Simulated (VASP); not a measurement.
Input of a VASP 6.6.1 run:

Contents of POSCAR:

```
ZrSe2
1.0
    0.0000000000      3.2910335764      3.2910335764
    3.2910335764      0.0000000000      3.2910335764
    3.2910335764      3.2910335764      0.0000000000
Zr Se
1 2
Direct
    0.0000000000      0.0000000000      0.0000000000
    0.2500000000      0.2500000000      0.2500000000
    0.7500000000      0.7500000000      0.7500000000
```

INCAR.step1

```
ALGO = Normal
EDIFF = 1E-5
ENCUT = 520
GGA = PE
ISIF = 2
ISMEAR = -1
LASPH = T
LCHARG = F
LREAL = F
LWAVE = T
NBANDS = 19
NELM = 100
PREC = Accurate
SIGMA = 0.02
```

Contents of INCAR.step2:

```
ALGO = Normal
EDIFF = 1E-7
ENCUT = 520
GGA = PE
HFSCREEN = 0.2079
ISIF = 2
ISMEAR = -1
ISTART = 1
LASPH = T
LCHARG = F
LHFCALC = T
LREAL = F
LWAVE = F
NBANDS = 19
NELM = 100
PREC = Accurate
PRECFOCK = Normal
SIGMA = 0.02
```

File KPOINTS:

```
k-points
0
Gamma
  4 4 4
```

Potentials or basis: VASP PAW PBE potentials, release 64 (Zr_sv, Se).

Command:

```bash
$ cat potpaw_PBE.64/Zr_sv/POTCAR potpaw_PBE.64/Se/POTCAR > POTCAR
$ cp INCAR.step1 INCAR
$ mpirun -np 1 vasp_std > vasp.out
$ cp INCAR.step2 INCAR
$ mpirun -np 1 vasp_std > vasp.out
```

Problem. Estimate the pressure.

Solution. -1.4 GPa.

Problem. What does it give for the band gap on the k mesh?

Solution. 0.12 eV, direct.

Caveat: the PAW data sets were made with another functional, which shifts forces and pressure a little. A k mesh can miss the band edges.

The HSE06 single point behind this (3 atoms in its input) took 30 min on one MPI rank of Intel Xeon Platinum 8488C (Sapphire Rapids). The host was shared with other jobs, which can slow a run.
